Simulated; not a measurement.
A 12-atom cell of Sr3CaF8 built on the fluorite structure (relaxed group Cmmm): a relaxation of cell and atoms (r2SCAN). The starting cell comes from a relaxation with PBE.

```yaml
crystal:
  lattice:
    - [4.0763826963, -5.7774165366, 0.0]
    - [4.0763826963, 5.7774165366, 0.0]
    - [0.0, 0.0, 4.0858559442]
  atoms:
    - { symbol: Sr, position: [0.0, 0.5, 0.0] }
    - { symbol: F, position: [0.3805424935, 0.1363659248, 0.5] }
    - { symbol: F, position: [0.1363659248, 0.3805424935, 0.5] }
    - { symbol: Ca, position: [0.5, 0.5, 0.5] }
    - { symbol: F, position: [0.8743574658, 0.1256425342, 0.0] }
    - { symbol: F, position: [0.6188026294, 0.3811973706, 0.0] }
    - { symbol: Sr, position: [0.0, 0.0, 0.5] }
    - { symbol: F, position: [0.3811973706, 0.6188026294, 0.0] }
    - { symbol: F, position: [0.1256425342, 0.8743574658, 0.0] }
    - { symbol: Sr, position: [0.5, 0.0, 0.0] }
    - { symbol: F, position: [0.8636340752, 0.6194575065, 0.5] }
    - { symbol: F, position: [0.6194575065, 0.8636340752, 0.5] }
kpoints:
  mp_grid: { grid: [4, 4, 6] }
hamiltonian:
  xc: r2scan
scf:
  occupations: { method: fermi_dirac, width: 0.02 }
relax:
  f_tol: 0.005
  cell: {}
output:
  write_density: true
  write_potential: true
  elf: true
  volumetric_format: npy
```

The trajectory has 6 recorded frames, each with positions in Å and forces in eV/Å. The last, and any step after a large change of cell, is solved on a basis re-selected at its cell; pressure is positive in compression.

Step 1: energy 0.0 meV/atom from step 1, largest force component 0.018 eV/Å, pressure -2.52 GPa
```xyz
12
Lattice="4.0764 -5.7774 0.0000 4.0764 5.7774 0.0000 0.0000 0.0000 4.0859" Properties=species:S:1:pos:R:3:forces:R:3 pbc="T T T"
Sr    2.0382    2.8887    0.0000    0.0000    0.0000    0.0000
F     2.1071   -1.4107    2.0429    0.0111    0.0116    0.0000
F     2.1071    1.4107    2.0429    0.0111   -0.0116    0.0000
Ca    4.0764    0.0000    2.0429    0.0000    0.0000    0.0000
F     4.0764   -4.3256    0.0000    0.0000   -0.0037    0.0000
F     4.0764   -1.3727    0.0000    0.0000    0.0176    0.0000
Sr    0.0000    0.0000    2.0429    0.0000    0.0000    0.0000
F     4.0764    1.3727    0.0000    0.0000   -0.0176    0.0000
F     4.0764    4.3256    0.0000    0.0000    0.0037    0.0000
Sr    2.0382   -2.8887    0.0000    0.0000    0.0000    0.0000
F     6.0456   -1.4107    2.0429   -0.0111    0.0116    0.0000
F     6.0456    1.4107    2.0429   -0.0111   -0.0116    0.0000
```

Step 2: energy -4.0 meV/atom from step 1, largest force component 0.092 eV/Å, pressure +1.19 GPa
```xyz
12
Lattice="4.0083 -5.6823 0.0000 4.0083 5.6823 0.0000 0.0000 0.0000 4.0176" Properties=species:S:1:pos:R:3:forces:R:3 pbc="T T T"
Sr    2.0041    2.8412    0.0000    0.0000    0.0000    0.0000
F     2.0657   -1.3899    2.0088    0.0699    0.0471    0.0000
F     2.0657    1.3899    2.0088    0.0699   -0.0471    0.0000
Ca    4.0083    0.0000    2.0088    0.0000    0.0000    0.0000
F     4.0083   -4.2565    0.0000    0.0000    0.0054    0.0000
F     4.0083   -1.3549    0.0000    0.0000    0.0918    0.0000
Sr    0.0000    0.0000    2.0088    0.0000    0.0000    0.0000
F     4.0083    1.3549    0.0000    0.0000   -0.0918    0.0000
F     4.0083    4.2565    0.0000    0.0000   -0.0054    0.0000
Sr    2.0041   -2.8412    0.0000    0.0000    0.0000    0.0000
F     5.9509   -1.3899    2.0088   -0.0699    0.0471    0.0000
F     5.9509    1.3899    2.0088   -0.0699   -0.0471    0.0000
```

Question: Estimate where the relaxation ends.

Answer:
Step 3: energy -4.9 meV/atom from step 1, largest force component 0.035 eV/Å, pressure -0.06 GPa
```xyz
12
Lattice="4.0298 -5.7122 0.0000 4.0298 5.7122 0.0000 0.0000 0.0000 4.0365" Properties=species:S:1:pos:R:3:forces:R:3 pbc="T T T"
Sr    2.0149    2.8561    0.0000    0.0000    0.0000    0.0000
F     2.0883   -1.3895    2.0182   -0.0147   -0.0243    0.0000
F     2.0883    1.3895    2.0182   -0.0147    0.0243    0.0000
Ca    4.0298    0.0000    2.0182    0.0000    0.0000    0.0000
F     4.0298   -4.2770    0.0000    0.0000    0.0066    0.0000
F     4.0298   -1.3484    0.0000    0.0000   -0.0355    0.0000
Sr    0.0000    0.0000    2.0182    0.0000    0.0000    0.0000
F     4.0298    1.3484    0.0000    0.0000    0.0355    0.0000
F     4.0298    4.2770    0.0000    0.0000   -0.0066    0.0000
Sr    2.0149   -2.8561    0.0000    0.0000    0.0000    0.0000
F     5.9713   -1.3895    2.0182    0.0147   -0.0243    0.0000
F     5.9713    1.3895    2.0182    0.0147    0.0243    0.0000
```

Step 4: energy -4.9 meV/atom from step 1, largest force component 0.009 eV/Å, pressure -0.03 GPa
```xyz
12
Lattice="4.0287 -5.7121 0.0000 4.0287 5.7121 0.0000 0.0000 0.0000 4.0369" Properties=species:S:1:pos:R:3:forces:R:3 pbc="T T T"
Sr    2.0143    2.8560    0.0000    0.0000    0.0000    0.0000
F     2.0854   -1.3933    2.0185    0.0018    0.0088    0.0000
F     2.0854    1.3933    2.0185    0.0018   -0.0088    0.0000
Ca    4.0287    0.0000    2.0185    0.0000    0.0000    0.0000
F     4.0287   -4.2765    0.0000    0.0000   -0.0054    0.0000
F     4.0287   -1.3534    0.0000    0.0000    0.0087    0.0000
Sr    0.0000    0.0000    2.0185    0.0000    0.0000    0.0000
F     4.0287    1.3534    0.0000    0.0000   -0.0087    0.0000
F     4.0287    4.2765    0.0000    0.0000    0.0054    0.0000
Sr    2.0143   -2.8560    0.0000    0.0000    0.0000    0.0000
F     5.9719   -1.3933    2.0185   -0.0018    0.0088    0.0000
F     5.9719    1.3933    2.0185   -0.0018   -0.0088    0.0000
```

Step 5: energy -4.9 meV/atom from step 1, largest force component 0.000 eV/Å, pressure 0.00 GPa
```xyz
12
Lattice="4.0284 -5.7108 0.0000 4.0284 5.7108 0.0000 0.0000 0.0000 4.0363" Properties=species:S:1:pos:R:3:forces:R:3 pbc="T T T"
Sr    2.0142    2.8554    0.0000    0.0000    0.0000    0.0000
F     2.0855   -1.3920    2.0182    0.0000    0.0001    0.0000
F     2.0855    1.3920    2.0182    0.0000   -0.0001    0.0000
Ca    4.0284    0.0000    2.0182    0.0000    0.0000    0.0000
F     4.0284   -4.2760    0.0000    0.0000   -0.0001    0.0000
F     4.0284   -1.3522    0.0000    0.0000    0.0000    0.0000
Sr    0.0000    0.0000    2.0182    0.0000    0.0000    0.0000
F     4.0284    1.3522    0.0000    0.0000    0.0000    0.0000
F     4.0284    4.2760    0.0000    0.0000    0.0001    0.0000
Sr    2.0142   -2.8554    0.0000    0.0000    0.0000    0.0000
F     5.9712   -1.3920    2.0182    0.0000    0.0001    0.0000
F     5.9712    1.3920    2.0182    0.0000   -0.0001    0.0000
```

Step 6: energy -4.5 meV/atom from step 1, largest force component 0.000 eV/Å, pressure +0.02 GPa
```xyz
12
Lattice="4.0284 -5.7108 0.0000 4.0284 5.7108 0.0000 0.0000 0.0000 4.0363" Properties=species:S:1:pos:R:3:forces:R:3 pbc="T T T"
Sr    2.0142    2.8554    0.0000    0.0000    0.0000    0.0000
F     2.0855   -1.3920    2.0182    0.0001    0.0001    0.0000
F     2.0855    1.3920    2.0182    0.0001   -0.0001    0.0000
Ca    4.0284    0.0000    2.0182    0.0000    0.0000    0.0000
F     4.0284   -4.2760    0.0000    0.0000   -0.0001    0.0000
F     4.0284   -1.3522    0.0000    0.0000    0.0001    0.0000
Sr    0.0000    0.0000    2.0182    0.0000    0.0000    0.0000
F     4.0284    1.3522    0.0000    0.0000   -0.0001    0.0000
F     4.0284    4.2760    0.0000    0.0000    0.0001    0.0000
Sr    2.0142   -2.8554    0.0000    0.0000    0.0000    0.0000
F     5.9712   -1.3920    2.0182   -0.0001    0.0001    0.0000
F     5.9712    1.3920    2.0182   -0.0001   -0.0001    0.0000
```

In 5 steps the volume changed by -3.5 %; between the first SCF and the last, each on a basis chosen for its cell, the energy fell by 4.5 meV an atom. At the end: it is orthorhombic, Cmmm (No. 65); a = 8.057 Å, b = 11.422 Å, c = 4.036 Å in the conventional setting, 15.48 Å³ an atom. Sr is surrounded by 8 F at 2.46–2.51 Å; F is surrounded by 1 Ca at 2.39 Å and 3 Sr at 2.49–2.51 Å; Ca is surrounded by 8 F at 2.39–2.43 Å; F is surrounded by 4 Sr at 2.46–2.48 Å; F is surrounded by 2 Ca at 2.43 Å and 2 Sr at 2.51 Å; Sr is surrounded by 8 F at 2.48–2.51 Å.

Wall time 12 s on 1 × NVIDIA H100 80GB HBM3 with 2 threads of AMD EPYC 7R13 Processor (Zen 3) (shared host); peak host memory 1.4 GiB.

Computed, not measured; no magnetism was allowed, and whether the structure is a known phase isn't checked.
